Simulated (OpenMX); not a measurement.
Runs of OpenMX 3.8.5 on CuO. The structure is cubic, space group F-43m (No. 216). Conventional cell: a = 4.655 Å, b = 4.655 Å, c = 4.655 Å, α = 90.00°, β = 90.00°, γ = 90.00°. Around Cu (site symmetry -43m) lie 4 O at 2.02 Å. O (site symmetry -43m) is surrounded by 4 Cu at 2.02 Å. Measurements of this composition are mostly on another form, of space group No. 15.

```csv
level,gap on the mesh (eV),pressure (GPa)
PBE+D4,none,-10.2
PBE,none,(a)
PBE+D3,none,-8.5
PBE+D3(BJ),none,-10.1
```

Alike in all rows: task single point; potentials or basis OpenMX 2013 PBE set, Cu6.0H-s3p2d2, O6.0-s2p2d1, grid cutoff 500 Ry; no spin polarisation; cell as given; k mesh 7 × 7 × 7; smearing fermi-dirac 0.05 eV.

Task: Fill in the values left out.

Result: (a) -7.1.

Caveats: the basis of atomic orbitals isn't converged, which shifts pressures, moduli and gaps; an odd number of electrons without spin polarisation forces a metal; a magnetic or distorted state may lie lower; the run has no spin polarisation; semilocal functionals often make such compounds metallic where correlation or magnetic order opens a gap, which also shifts bond lengths; pairwise dispersion overbinds metals, which lowers pressure and volume (some runs).

A gap of «none» marks a metal or a gap under the smearing width.

Wall-clock times with 2 atoms in the input: PBE single point, 44 s; PBE+D3 single point, 45 s; PBE+D3(BJ) single point, 47 s; PBE+D4 single point, 51 s. They ran on one thread of Arm Neoverse V2. Each time covers all that its run computed. The hosts were shared with other jobs, which can slow a run.
